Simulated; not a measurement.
All numbers below come from an electronic-structure code, DFT PBE, scalar-relativistic, plane waves, PAW. Cutoff 420 eV, Γ-centred meshes of about 0.25 Å⁻¹ or finer for metals and 0.3 Å⁻¹ for insulators (2π included), Gaussian smearing. No spin polarisation.

These are static total energies at zero pressure.

Two relaxed structures of AlGeSbH2:

1.

```yaml
crystal:
  lattice:
    - [4.05478, 0.00000, 0.00000]
    - [0.00000, 4.27011, 0.00000]
    - [0.00000, 0.00000, 6.24922]
  atoms:
    - { symbol: Al, position: [0.50000, 0.50000, 0.69271] }
    - { symbol: Ge, position: [0.00000, 0.00000, 0.73740] }
    - { symbol: Sb, position: [0.50000, 0.00000, 0.41681] }
    - { symbol: H, position: [0.00000, 0.50000, 0.70386] }
    - { symbol: H, position: [0.50000, 0.50000, 0.94923] }
```

2.

```yaml
crystal:
  lattice:
    - [7.39492, -1.73174, 0.00000]
    - [7.39492, 1.73174, 0.00000]
    - [-4.06383, 0.00000, 7.97952]
  atoms:
    - { symbol: Al, position: [0.96332, 0.96332, 0.83596] }
    - { symbol: Al, position: [0.03668, 0.03668, 0.16404] }
    - { symbol: Ge, position: [0.82544, 0.82544, 0.53161] }
    - { symbol: Ge, position: [0.17456, 0.17456, 0.46839] }
    - { symbol: Sb, position: [0.40042, 0.40042, 0.36352] }
    - { symbol: Sb, position: [0.59958, 0.59958, 0.63648] }
    - { symbol: H, position: [0.91680, 0.91680, 0.98392] }
    - { symbol: H, position: [0.52474, 0.52474, 0.15686] }
    - { symbol: H, position: [0.47526, 0.47526, 0.84314] }
    - { symbol: H, position: [0.08320, 0.08320, 0.01608] }
```

**Question.** Which is lower in energy, and by how much?

**Answer.** Cell 2 is lower, by 81 meV/atom. Cell 1 has space group Pmm2 (No. 25), 21.6 Å³/atom and a gap of 0.20 eV on its mesh; cell 2 has space group C2/m (No. 12), 20.4 Å³/atom and no gap. The shortest distance is 1.60 Å (Al–H) in cell 1 and 1.74 Å (Al–H) in cell 2. Cell 2 holds Sb–Sb pairs (shortest 2.85 Å); in cell 1 the shortest Sb–Sb distance is 4.05 Å. Even the lower one lies +0.16 eV/atom against the reference forms of the elements (uncorrected), so neither is stable at this level. In cell 1, Al is surrounded by 1 H at 1.60 Å, 2 H at 2.03 Å and 2 Sb at 2.74 Å; Ge has 2 H at 2.15 Å and 2 Sb at 2.85 Å; around Sb lie 2 Al at 2.74 Å and 2 Ge at 2.85 Å; around H on its first site lie 2 Al at 2.03 Å, 2 Ge at 2.15 Å and 2 H at 2.54 Å; 1 more site not described. In cell 2, around Al lie 4 H at 1.74–1.77 Å and 1 Ge at 2.56 Å; Ge is surrounded by 1 Al at 2.56 Å, 2 Ge at 2.67 Å and 2 Sb at 2.83 Å; Sb is surrounded by 2 Ge at 2.83 Å, 1 Sb at 2.85 Å and 1 H at 3.15 Å; H on its first site has 2 Al at 1.75–1.77 Å; 1 more site not described. Both come from trial cells of a structure search, whose lowest cell (Cmcm, 18.0 Å³/atom) lies 34 meV/atom below the lower of the two.

Weakly bound directions are ill-defined at this level, which has no dispersion term (Pmm2), and this can change margins and order among such cells. Spin–orbit coupling, which can matter for Sb, is left out. Kohn–Sham gaps at this level usually fall short of measured ones. The missing spin–orbit coupling can work the other way here. With hydrogen, zero-point motion can shift such differences by 10 meV/atom or more. Small gaps are read on the mesh alone, and bands can cross between its points. Cells relaxed within their symmetry can be saddle points. Some types were kept out of the candidates beforehand, so the set may lack a known form.

Run times: 3 of the runs behind this (PBE cell relaxation; inputs of 5 to 10 atoms) needed 76 s to 10 min of wall time each, on one thread of Arm Neoverse V1. Launch command: `dft run input.yaml --threads 1 --pin off --max-ram 2560MiB --backend cpu --events-out ev --progress --plain --runs-dir out`. The hosts were shared with other jobs. The program was a development build.
